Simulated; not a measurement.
Trial structure of TiCd, not yet relaxed:

```cif
data_structure
_symmetry_space_group_name_H-M 'P6_3/mmc'
_symmetry_Int_Tables_number 194
_cell_length_a 3.9942
_cell_length_b 3.9942
_cell_length_c 5.1034
_cell_angle_alpha 90.000
_cell_angle_beta 90.000
_cell_angle_gamma 120.000
_cell_volume 70.51
loop_
_atom_site_label
_atom_site_type_symbol
_atom_site_symmetry_multiplicity
_atom_site_Wyckoff_symbol
_atom_site_fract_x
_atom_site_fract_y
_atom_site_fract_z
_atom_site_occupancy
Ti1 Ti 2 c 0.33333 0.66667 0.25000 1
Cd1 Cd 2 a 0.00000 0.00000 0.00000 1
```

All numbers below come from DFT PBE, scalar-relativistic, plane waves, PAW. Plane waves to 420 eV, a k mesh through Γ of 6×6×4 on the computed 4-atom cell and Gaussian smearing (0.10 eV); no spin polarisation.

The zero of energy is the elements' standard structures at the same level; no fitted shifts are applied.

**Question.** What does a single point on this coarse mesh give?

**Answer.** The pressure is 28.4 GPa (the mean over three directions, positive in compression), the largest force is 0.00 eV/Å (symmetry fixes the atoms), and the energy is +0.98 eV/atom against the elements. The shortest distance is 2.55 Å.

**Question.** Is it a good guess?

**Answer.** A rough one: relaxing gains about 0.88 eV/atom (the start's value is from the coarse mesh, so the gain is rough) in 38 ionic steps and ends at +0.10 eV/atom on the finer mesh. The symmetry stays P6_3/mmc (No. 194). The volume per atom grows by 8.5 %, from 17.6 to 19.1 Å³. The shortest distance goes from 2.55 Å (Cd–Cd) to 2.95 Å (Cd–Cd and Ti–Ti). The ratio c/a of the conventional cell changes by a factor of 2.69. Conventional cell: a = 2.951 Å, c = 10.141 Å. Ti has 6 Ti at 2.95 Å and 6 Cd at 3.05 Å; Cd has 6 Cd at 2.95 Å and 6 Ti at 3.05 Å.

The last run used an 18×18×6 mesh (in the run's order of axes) for its 4-atom cell and Gaussian smearing of 0.10 eV. The cell is a metal run without spin, though a test with spin on the coarse mesh kept 0.5 μB a cell, so a magnetic state probably lies lower. The relaxation can't lower the symmetry of the start, and the grade says only how near the guess is to its own end. A later test with randomly moved atoms came back to the same energy, though modes that don't fit the test's cell weren't probed.

Wall times with 4 atoms in the input, where recorded: PBE single point (2 runs), 2.3 to 5.9 s each; PBE cell relaxation (2 runs), 58 to 92 s each. They ran on one thread of Intel Xeon at 2.8 GHz (Skylake/Cascade Lake). Launch command: `dft run input.yaml --threads 1 --pin off --max-ram 2560MiB --backend cpu --events-out ev --progress --plain --runs-dir out`. The times give a sense of scale, and aren't a controlled comparison. The hosts were shared with other jobs. The program was a development build.
